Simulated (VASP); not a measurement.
# LiH: equation of state

LiH, Fm-3m (no. 225), 2 atoms in the cell. SCAN; PAW potentials Li_sv, H (PBE set).

What the run is for: equation of state; Volumes (times the given one): 0.91, 0.94, 0.97, 1, 1.03, 1.06, 1.09.

## Input

INCAR:
```
SYSTEM = LiH
METAGGA = SCAN ; ISMEAR = 0
SIGMA = 0.03 ; LWAVE = .FALSE.
LCHARG = .FALSE. ; ISIF = 2
NSW = 0 ; PREC = Accurate
LASPH = .TRUE. ; LREAL = .FALSE.
ALGO = Normal ; EDIFF = 1E-7
NELM = 120 ; GGA_COMPAT = .FALSE.
ENCUT = 1050 ; EFERMI = MIDGAP
LMIXTAU = .TRUE. ; KPAR = 2
```

KPOINTS:
```
Automatic mesh
0
Gamma
  15 15 15
  0 0 0
```

POSCAR.step1:
```
LiH
1.0
    0.0000000000      1.9737168817      1.9737168817
    1.9737168817      0.0000000000      1.9737168817
    1.9737168817      1.9737168817      0.0000000000
Li H
1 1
Direct
    0.0000000000      0.0000000000      0.0000000000
    0.5000000000      0.5000000000      0.5000000000
```

POSCAR.step2:
```
LiH
1.0
    0.0000000000      1.9951720069      1.9951720069
    1.9951720069      0.0000000000      1.9951720069
    1.9951720069      1.9951720069      0.0000000000
Li H
1 1
Direct
    0.0000000000      0.0000000000      0.0000000000
    0.5000000000      0.5000000000      0.5000000000
```

POSCAR.step3:
```
LiH
1.0
    0.0000000000      2.0161753610      2.0161753610
    2.0161753610      0.0000000000      2.0161753610
    2.0161753610      2.0161753610      0.0000000000
Li H
1 1
Direct
    0.0000000000      0.0000000000      0.0000000000
    0.5000000000      0.5000000000      0.5000000000
```

POSCAR.step4:
```
LiH
1.0
    0.0000000000      2.0367500000      2.0367500000
    2.0367500000      0.0000000000      2.0367500000
    2.0367500000      2.0367500000      0.0000000000
Li H
1 1
Direct
    0.0000000000      0.0000000000      0.0000000000
    0.5000000000      0.5000000000      0.5000000000
```

POSCAR.step5:
```
LiH
1.0
    0.0000000000      2.0569171532      2.0569171532
    2.0569171532      0.0000000000      2.0569171532
    2.0569171532      2.0569171532      0.0000000000
Li H
1 1
Direct
    0.0000000000      0.0000000000      0.0000000000
    0.5000000000      0.5000000000      0.5000000000
```

POSCAR.step6:
```
LiH
1.0
    0.0000000000      2.0766964161      2.0766964161
    2.0766964161      0.0000000000      2.0766964161
    2.0766964161      2.0766964161      0.0000000000
Li H
1 1
Direct
    0.0000000000      0.0000000000      0.0000000000
    0.5000000000      0.5000000000      0.5000000000
```

POSCAR.step7:
```
LiH
1.0
    0.0000000000      2.0961059188      2.0961059188
    2.0961059188      0.0000000000      2.0961059188
    2.0961059188      2.0961059188      0.0000000000
Li H
1 1
Direct
    0.0000000000      0.0000000000      0.0000000000
    0.5000000000      0.5000000000      0.5000000000
```

Commands (each step's output is kept before the next begins):
```
cat potpaw_PBE.64/Li_sv/POTCAR potpaw_PBE.64/H/POTCAR > POTCAR
cp POSCAR.step1 POSCAR
mpirun -np 2 vasp_std > vasp.out
cp POSCAR.step2 POSCAR
mpirun -np 2 vasp_std > vasp.out
cp POSCAR.step3 POSCAR
mpirun -np 2 vasp_std > vasp.out
cp POSCAR.step4 POSCAR
mpirun -np 2 vasp_std > vasp.out
cp POSCAR.step5 POSCAR
mpirun -np 2 vasp_std > vasp.out
cp POSCAR.step6 POSCAR
mpirun -np 2 vasp_std > vasp.out
cp POSCAR.step7 POSCAR
mpirun -np 2 vasp_std > vasp.out
```

## Result

- Equilibrium volume (A^3/atom): 7.946
- Bulk modulus (GPa): 37.9
- Pressure derivative of the modulus: 3.3
- Volume at zero printed pressure (A^3/atom): 7.964

Energy over volume:

| Volume (A^3/atom) | Energy (eV/atom) | Pressure (GPa) |
|---|---|---|
| 7.6887 | -3.42536 | 1.36 |
| 7.9422 | -3.42646 | 0.24 |
| 8.1957 | -3.42555 | -1.21 |
| 8.4492 | -3.42290 | -2.16 |
| 8.7026 | -3.41897 | -2.95 |
| 8.9561 | -3.41377 | -3.85 |
| 9.2096 | -3.40728 | -4.39 |

VASP 6.6.1 took 362 s on 2 cores (Intel Xeon Platinum 8488C (Sapphire Rapids)), a shared host.
